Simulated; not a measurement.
The calculation used an electronic-structure code, DFT PBE, scalar-relativistic, plane waves, PAW. Settings: cutoff 420 eV, Γ-centred meshes spaced at most about 0.3 Å⁻¹, and about 0.25 Å⁻¹ or finer for metals (2π included), Gaussian smearing. No spin polarisation.

All energies are static (0 K, no zero-point motion).

Two forms of Mg2Si3N were relaxed alike.

A.

```xyz
6
Lattice="3.2179 0.0000 0.0000 -1.6090 2.7868 0.0000 0.0000 0.0000 10.2085" Properties=species:S:1:pos:R:3 pbc="T T T"
Mg    1.6090    0.9289    9.1721
Mg    0.0000    1.8579    1.0364
Si    0.0000    1.8579    6.7637
Si    0.0000    0.0000    5.1043
Si    1.6090    0.9289    3.4448
N     0.0000    0.0000    0.0000
```

B.

```xyz
6
Lattice="3.7502 0.0000 0.0000 0.0000 3.6581 0.0000 -0.2319 0.0000 7.4310" Properties=species:S:1:pos:R:3 pbc="T T T"
Mg    2.1213    1.8290    2.5391
Mg    3.7246    0.0000    0.5567
Si    1.6696    1.8290    6.4311
Si    0.2786    0.0000    3.5007
Si    2.1139    0.0000    4.9789
N     2.6378    1.8290    0.5711
```

Question: Which would you expect to be lower, and how large is the difference?

Answer: A is lower, by 27 meV/atom. A has space group P-3m1 (No. 164), 15.3 Å³/atom and no gap on its mesh; B has space group Pm (No. 6), 17.0 Å³/atom and no gap. Counting Mg or Si atoms around N (for each partner element, those within 1.25 times its shortest distance or 1.15 times the sum of covalent radii, where it is the nearest in units of that sum or under 1.3), A has N 6 and B has N 4. A and B both hold Si–Si nets. The denser one is the lower, and pressure would at first widen the difference. Both come from invented guesses.

For metals, differences of a few meV/atom aren't resolved. Cells relaxed within their symmetry can be saddle points.
